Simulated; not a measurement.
**Structure search for Zn3CdTe4**

Level of theory: DFT PBE, scalar-relativistic, plane waves, PAW. All cells share a 420 eV cutoff and Γ-centred k meshes spaced at most about 0.3 Å⁻¹ (about 0.25 or finer for metals, 2π included). No spin polarisation.

The zero of energy is the elements' standard structures at the same level; no fitted shifts are applied.

All energies are static (0 K, no zero-point motion). Larger cells and other orderings weren't all tried, so the list isn't exhaustive. For metals, differences of a few meV/atom aren't resolved. These runs have no spin–orbit coupling, which can matter for Te. Kohn–Sham gaps at this level usually fall short of measured ones. The missing spin–orbit coupling can work the other way here. The reference form of Te is held partly by dispersion forces, which this level lacks.

Invented guesses were relaxed alike, and ends that match in structure were merged. ΔE counts from the first row. Coordination counts Te atoms around Cd and Zn (those within 1.25 times the shortest such distance or 1.15 times the sum of covalent radii, 1.27 where that leaves under three). The ends were matched against large subsets of the Crystallography Open Database and the Materials Project, so a missing match doesn't prove that a structure is unreported.

```csv
#,reached from,type and space group,atoms,Å³/atom,coordination,ΔE (meV/atom),gap on mesh (eV),in databases,checks
1,Zn and Cd ordered on zinc blende sites,Pmm2 (No. 25),8,31.1,"Zn 4, Cd 4",0,0.87,no match,"phonons real on a 2×1×1 q mesh, imaginary between its points (to 8i cm⁻¹, which can come from the interpolation)"
2,Zn and Cd ordered on zinc blende sites,P-4m2 (No. 115),8,31.1,"Zn 4, Cd 4",1,0.88,no match,"phonons real on a 2×2×1 q mesh, imaginary between its points (to 13i cm⁻¹, which can come from the interpolation)"
3,Zn and Cd ordered on zinc blende sites,P-43m (No. 215),8,31.1,"Zn 4, Cd 4",3,0.89,no match,no imaginary mode at Γ (other wave vectors untested)
4,Zn and Cd ordered on wurtzite sites,P3m1 (No. 156),8,31.1,"Zn 4, Cd 4",13,0.77,no match,no imaginary mode on a 2×2×1 q mesh
5,Zn and Cd ordered on rock salt sites,Cmmm (No. 65),8,25.2,"Zn 6, Cd 6",273,0.00,no match,-
6,Zn and Cd ordered on rock salt sites,P4/mmm (No. 123),8,25.3,"Zn 6, Cd 6",278,0.00,no match,-
```

The first two are tied within the noise. The first: Space group Pmm2 (No. 25), orthorhombic, a = 4.438 Å, b = 8.899 Å, c = 6.294 Å. Around Zn on a site of symmetry m lie 4 Te at 2.69 Å; Zn on a site of symmetry mm2 is surrounded by 4 Te at 2.67–2.70 Å; Cd has 4 Te at 2.83–2.84 Å; Te on a site of symmetry m is surrounded by 3 Zn at 2.67–2.69 Å and 1 Cd at 2.84 Å; Te on a site of symmetry mm2 has 4 Zn at 2.69–2.70 Å; 1 more site not described. Its energy over the elements is −0.459 eV/atom. It lies below the elements, which doesn't yet make it stable against other compounds or structures. An observed structure of this formula, if there is one, may be missing.

```cif
data_structure
_symmetry_space_group_name_H-M 'Pmm2'
_symmetry_Int_Tables_number 25
_cell_length_a 4.4381
_cell_length_b 8.8985
_cell_length_c 6.2938
_cell_angle_alpha 90.000
_cell_angle_beta 90.000
_cell_angle_gamma 90.000
_cell_volume 248.55
loop_
_atom_site_label
_atom_site_type_symbol
_atom_site_symmetry_multiplicity
_atom_site_Wyckoff_symbol
_atom_site_fract_x
_atom_site_fract_y
_atom_site_fract_z
_atom_site_occupancy
Zn1 Zn 2 g 0.00000 0.75819 0.00030 1
Zn2 Zn 1 c 0.50000 0.00000 0.50089 1
Cd1 Cd 1 d 0.50000 0.50000 0.50080 1
Te1 Te 2 h 0.50000 0.76198 0.75948 1
Te2 Te 1 a 0.00000 0.00000 0.25757 1
Te3 Te 1 b 0.00000 0.50000 0.22118 1
```

The second: Space group P-4m2 (No. 115), tetragonal, a = 4.441 Å, c = 12.615 Å. Around Zn on a site of symmetry 2mm lie 4 Te at 2.68–2.69 Å; Zn on a site of symmetry -4m2 has 4 Te at 2.69 Å; Cd has 4 Te at 2.84 Å; Te on its first site has 4 Zn at 2.69 Å; 1 more site not described. Counting Te atoms around Cd and Zn, the first and the second both have Zn 4, Cd 4. Shaken at random and relaxed again, row 1 came back. Shaken at random and relaxed again, row 2 came back. Cells without such a test can be saddle points.

```xyz
8
Lattice="4.4409 0.0000 0.0000 0.0000 4.4409 0.0000 0.0000 0.0000 12.6148" Properties=species:S:1:pos:R:3 pbc="T T T"
Zn    0.0000    0.0000    9.5819
Zn    2.2204    2.2204    0.0000
Zn    0.0000    0.0000    3.0328
Cd    2.2204    2.2204    6.3074
Te    2.2204    0.0000   11.0987
Te    0.0000    2.2204    1.5160
Te    2.2204    0.0000    4.5401
Te    0.0000    2.2204    8.0746
```
